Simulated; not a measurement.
How the vibrations of Si2SnGe change with volume

Level of theory: DFT PBE, scalar-relativistic, plane waves, PAW. Cutoff 420 eV, 12×12×12 k-points (Γ-centred), Fermi-Dirac smearing of 0.15 eV. No spin polarisation. Phonons by linear response, acoustic sum rule imposed.

The cell, relaxed at this level:
```
CELL_PARAMETERS angstrom
2.06484 1.19214 6.76254
-2.06484 1.19214 6.76254
0.00000 -2.38428 6.76254
ATOMIC_POSITIONS crystal
Si 0.00520 0.00520 0.00520
Si 0.49530 0.49530 0.49530
Sn 0.62469 0.62469 0.62469
Ge 0.12481 0.12481 0.12481
```

The cell was built by swapping an element in a database structure (itself possibly hypothetical) and relaxing; it need not be the stable form of this composition. In a metal, frequencies depend on the k mesh and the smearing, soft modes most.

Cells at 0.98 and 1.02 times the equilibrium volume were relaxed in shape and atoms as far as symmetry leaves them free; γ = −d ln ν / d ln V, modes matched by rank.

(1) Give the optical frequencies at Γ (cm⁻¹) at the three volumes and the mode Grüneisen parameters.

(2) What pressures hold the two strained cells, and what bulk modulus follows?

## Answers

(1)
```
0.98 V    V  1.02 V      γ  degeneracy
    62   64      65  -1.34           2
   190  187     183   1.01           1
   346  338     330   1.14           1
   350  341     332   1.31           2
   358  351     344   1.01           2
   376  367     359   1.17           1
```

(2) 1.29 GPa at 0.98 V and -1.16 GPa at 1.02 V, so B = −dP/d ln V ≈ 61 GPa.

Wall time of the runs, where recorded: PBE cell relaxation (4 atoms), 92 s; PBE fixed-volume relaxation (2 runs, 4 atoms), 2 to 2.3 min each; PBE phonon run (3 runs), 10 to 14 min each. They ran on 2 threads of Intel Xeon Platinum 8259CL (Skylake/Cascade Lake) or virtual AMD Turin (Zen 5). The times give a sense of scale, and aren't a controlled comparison. The hosts were shared, and the program was a development build.
